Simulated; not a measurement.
Stackings of close-packed layers of CrN (capitals for Cr, lower case for the other element), each relaxed to a stress under 0.05 GPa; energies count from the stacking AcBaCb (R-3m).

Level of theory: DFT PBE, scalar-relativistic, plane waves, PAW.

Cutoff 420 eV, Gaussian smearing of 0.10 eV, energies at zero smearing, symmetry of each start kept, collinear spin where a moment is listed.

| start | atoms | k mesh | excess energy (meV/atom) | excess energy on a denser mesh (meV/atom) | spacing of like layers (Å) | a (Å) | size of the moment (μB per cell) | denser mesh |
| --- | --- | --- | --- | --- | --- | --- | --- | --- |
| AbAc | 4 | 12×12×9 | -169.9 | -171.4 | 2.569 | 2.700 | 0.00 | 21×21×18 |
| AcBc | 4 | 12×12×9 | 12.2 | 12.4 | 2.539 | 2.721 | 0.97 | 21×21×18 |
| AcBcAbCb | 8 | 12×12×5 | 14.2 | 14.1 | 2.468 | 2.846 | 7.62 | 21×21×10 |
| AcBaCbAbCaBc | 12 | 12×12×3 | 23.1 | 22.9 | 2.479 | 2.828 | 10.46 | 21×21×6 |
| AcBaCbAcBaCaBc | 14 | 12×12×3 | 16.0 | - | 2.458 | 2.866 | 14.59 | - |

Zero in every row: gap on the mesh (eV).

Moments started parallel, and an antiferromagnetic order may lie lower.

Small energy differences in metals hang on the k mesh (about 10 mJ/m² or 1 to 2 meV/atom on the mesh of the relaxation).

Cost: 5 runs of about 38 core-minutes in all, on Arm Neoverse V2 (shared hosts).